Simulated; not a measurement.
# Is this La3YO6 structure stable?

It was reached by relaxing an invented guess, and it needn't be the stable form of this composition.

Method: DFT PBE, scalar-relativistic, plane waves, PAW. The final run on the 10-atom cell used 420 eV, a Γ-centred 6×6×6 mesh, 0.02 eV smearing and no spin polarisation.

```cif
data_structure
_symmetry_space_group_name_H-M 'R3:H'
_symmetry_Int_Tables_number 146
_cell_length_a 6.1391
_cell_length_b 6.1391
_cell_length_c 15.6171
_cell_angle_alpha 90.000
_cell_angle_beta 90.000
_cell_angle_gamma 120.000
_cell_volume 509.74
loop_
_atom_site_label
_atom_site_type_symbol
_atom_site_symmetry_multiplicity
_atom_site_Wyckoff_symbol
_atom_site_fract_x
_atom_site_fract_y
_atom_site_fract_z
_atom_site_occupancy
La1 La 3 a 0.33333 0.66667 0.02859 1
La2 La 3 a 0.00000 0.00000 0.13745 1
La3 La 3 a 0.33333 0.66667 0.30137 1
Y1 Y 3 a 0.66667 0.33333 0.18858 1
O1 O 9 b 0.71580 0.02424 0.25027 1
O2 O 9 b 0.65939 0.61044 0.08663 1
```

Formation energies are uncorrected and refer to the elements' standard structures at the same level (O₂ as a molecule).

Question: These tests were run: energy against the elements; random kick, then relaxation without symmetry; phonons at Γ; elastic tensor. What do they show?

Answer:

```
                                         test                        result
                  energy against the elements                −3.399 eV/atom
random kick, then relaxation without symmetry                       returns
                                 phonons at Γ  lowest optical mode 108 cm⁻¹
                               elastic tensor       least eigenvalue 38 GPa
```

It fails none of these tests. Other phases of the system weren't compared here, so this isn't yet thermodynamic stability. Phonons away from Γ weren't computed.

The kick test ran on a coarse mesh. The run for the phonons used a 6×6×6 k mesh. The run for the elastic tensor used a 6×6×6 k mesh.

Wall times, where recorded: PBE single point (10 atoms), 1.1 s; PBE cell relaxation (2 runs, 10 atoms), 9.3 to 21 s each; PBE phonon run, 7.1 min; PBE elastic-constant run (10 atoms), 8.8 min. They ran on 4 threads of Intel Xeon 6975P-C (Granite Rapids). Launch command: `dft run input.yaml --threads 4 --pin off --max-ram 8192MiB --backend cpu --events-out ev --progress --plain --runs-dir out`. This isn't a like-for-like benchmark. The hosts were shared with other jobs. The program was a development build.
